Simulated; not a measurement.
## Structure search: one CaGaN candidate

Theory: DFT PBE, scalar-relativistic, plane waves, PAW. Cutoff 420 eV, Gaussian smearing, Γ-centred meshes. Cell and atoms relax first on a coarse mesh, the cell is then made exact in the group found at 0.06 to 0.08 Å, and last on a converged mesh; the steps can't lower the symmetry of their start. No spin polarisation.

The cell of CaGaN is invented: species swapped into a database cell of PdPtAu (P3m1, No. 156), with Ga on the Pd sites, Ca on the Pt sites and N on the Au sites. Its size is a rough estimate.

```xyz
3
Lattice="2.8832 0.0000 0.0000 -1.4416 2.4969 0.0000 0.0000 0.0000 7.0690" Properties=species:S:1:pos:R:3 pbc="T T T"
Ca    1.4416    0.8323    4.6591
Ga    0.0000    0.0000    2.3890
N     0.0000    1.6646    0.0209
```

Energies over the elements count from the elements' standard structures at the same level (N₂ as a molecule), with no fitted energy shifts.

Task: Where does the relaxation end?

Result: The symmetry stays P3m1 (No. 156). The volume per atom shrinks by 3.5 %, from 17.0 to 16.4 Å³. The shortest distance goes from 2.82 Å (Ca–Ga) to 2.21 Å (Ga–N). The ratio c/a of the conventional cell changes by a factor of 0.61. Conventional cell: a = 3.353 Å, c = 5.043 Å. Ca has 3 N at 2.37 Å, 6 Ga at 3.11–3.25 Å and 6 Ca at 3.35 Å; Ga has 3 N at 2.21 Å and 6 Ca at 3.11–3.25 Å; N has 3 Ga at 2.21 Å and 3 Ca at 2.37 Å.

```cif
data_structure
_symmetry_space_group_name_H-M 'P3m1'
_symmetry_Int_Tables_number 156
_cell_length_a 3.3533
_cell_length_b 3.3533
_cell_length_c 5.0434
_cell_angle_alpha 90.000
_cell_angle_beta 90.000
_cell_angle_gamma 120.000
_cell_volume 49.11
loop_
_atom_site_label
_atom_site_type_symbol
_atom_site_symmetry_multiplicity
_atom_site_Wyckoff_symbol
_atom_site_fract_x
_atom_site_fract_y
_atom_site_fract_z
_atom_site_occupancy
Ca1 Ca 1 a 0.00000 0.00000 0.74905 1
Ga1 Ga 1 b 0.33333 0.66667 0.23201 1
N1 N 1 c 0.66667 0.33333 0.01894 1
```

Task: Give its energy and gap.

Result: The formation energy is −0.517 eV/atom. The gap on the 12×12×6 mesh of the 3-atom cell is 1.39 eV.

The last run used Gaussian smearing of 0.02 eV. Kohn–Sham gaps at this level usually fall short of measured ones. A structure relaxed within its symmetry needn't be a true minimum. Another cell of the same search, in P4/nmm, lies 193 meV/atom lower, so this cell isn't the stable form at this level.

Timing: 3 of the runs behind this (PBE cell relaxation; inputs of 3 to 6 atoms) needed 23 to 55 s of wall time each, on one thread of Arm Neoverse V2. Launch command: `dft run input.yaml --threads 1 --pin off --max-ram 2560MiB --backend cpu --events-out ev --progress --plain --runs-dir out`. The hosts were shared, so the times are rough. The program was a development build.
